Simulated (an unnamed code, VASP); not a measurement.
## AlP in VASP and in the unnamed code

```
Al P
1.0
     0.00000    2.71689    2.71689
     2.71689    0.00000    2.71689
     2.71689    2.71689    0.00000
Al P
1 1
Direct
  0.00000 0.00000 0.00000
  0.25000 0.25000 0.25000
```

The cell was built by a generator and isn't the measured one.

Alike in both runs: functional LDA; k mesh 8 × 8 × 8; occupations gaussian, width 0.02 eV; no spin polarisation.

The unnamed code relaxed the structure, and its values are those at the end. VASP's run is a single point on that final structure, the one shown.

|  | VASP | unnamed code |
| --- | --- | --- |
| version | VASP 6.6.1 | unnamed code |
| potentials or method | VASP PAW LDA potentials, release 64 (Al, P) | scalar-relativistic, plane waves, PAW |
| plane-wave cutoff (eV) | 520 | 420 |
| valence electrons in the cell | 8 | 8 |

VASP gave:

| Item | Value |
| --- | --- |
| gap on the k mesh at the Fermi level (eV) | 1.41 |
| least direct gap on the mesh (eV) | 3.24 |
| pressure (GPa) | 0.1 |

Task: What did the unnamed code give for the same quantities?

Result: gap on the k mesh at the Fermi level (eV): 1.42; least direct gap on the mesh (eV): 3.23; pressure (GPa): 0.0.

A k mesh can miss the band edges. As with any semilocal functional, this LDA gap is likely too small.

Cost of the runs:

|  | VASP | unnamed code |
| --- | --- | --- |
| wall time | not given | 2.6 s |
| run on | 1 core | 4 threads |
| processor | Intel Xeon Platinum 8259CL (Skylake/Cascade Lake) | Intel Xeon at 2.7 GHz |
| launch command | `mpirun -np 1 vasp_std > vasp.out` | `dft run input.yaml --threads 4 --pin off --max-ram 8192MiB --backend cpu --events-out ev --progress --plain --runs-dir out` |

Each run was timed once on a shared host, so it is rough. The unnamed code's time covers its whole relaxation, of 4 steps. The unnamed code was a development build. These times show the scale of the cost.
